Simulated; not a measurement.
Theory: DFT PBE, scalar-relativistic, plane waves, PAW. Cutoff 420 eV, Γ-centred meshes of about 0.25 Å⁻¹ or finer for metals and 0.3 Å⁻¹ for insulators (2π included), Gaussian smearing. No spin polarisation.

This relaxed LaHfO cell comes from a structure search over trial cells.

```yaml
crystal:
  lattice:
    - [3.77086, -4.27755, 0.00000]
    - [3.77086, 4.27755, 0.00000]
    - [0.00000, 0.00000, 3.68838]
  atoms:
    - { symbol: La, position: [0.26668, 0.73332, 0.00000] }
    - { symbol: La, position: [0.73332, 0.26668, 0.00000] }
    - { symbol: Hf, position: [0.78417, 0.78417, 0.50000] }
    - { symbol: Hf, position: [0.21583, 0.21583, 0.50000] }
    - { symbol: O, position: [0.00000, 0.50000, 0.50000] }
    - { symbol: O, position: [0.50000, 0.00000, 0.50000] }
```

Question: Is it a true minimum?

Answer: As far as tested, yes. The phonons on a 1×1×2 q mesh of the computed 6-atom cell show no imaginary mode. (Phonon run: 6×6×8 k mesh, Gaussian smearing of 0.10 eV.) After random moves of the atoms it relaxes back. The optical modes at Γ run from 62 to 482 cm⁻¹, and the highest mode on the mesh lies at 510 cm⁻¹. Around La lie 4 O at 2.64 Å, 8 Hf at 3.35–3.46 Å and 5 La at 3.69–3.99 Å; Hf is surrounded by 2 O at 2.15 Å, 1 Hf at 3.26 Å, 8 La at 3.35–3.46 Å and 2 Hf at 3.69 Å; around O lie 2 Hf at 2.15 Å and 4 La at 2.64 Å.

Spin–orbit coupling, which can matter for Hf, is left out. Phonons of metals hang on the k mesh and the smearing.

Wall time of the runs, where recorded: PBE cell relaxation (6 atoms), 26 s on 4 threads; PBE phonon run, 3.9 min on 3 threads. They ran on Intel Xeon 6975P-C (Granite Rapids). Launch command of the longer: `dft run input.yaml --threads 3 --pin off --max-ram 7680MiB --backend cpu --events-out ev --progress --plain --runs-dir out`. The times give a sense of scale, and aren't a controlled comparison. The hosts were shared with other jobs. The program was a development build.
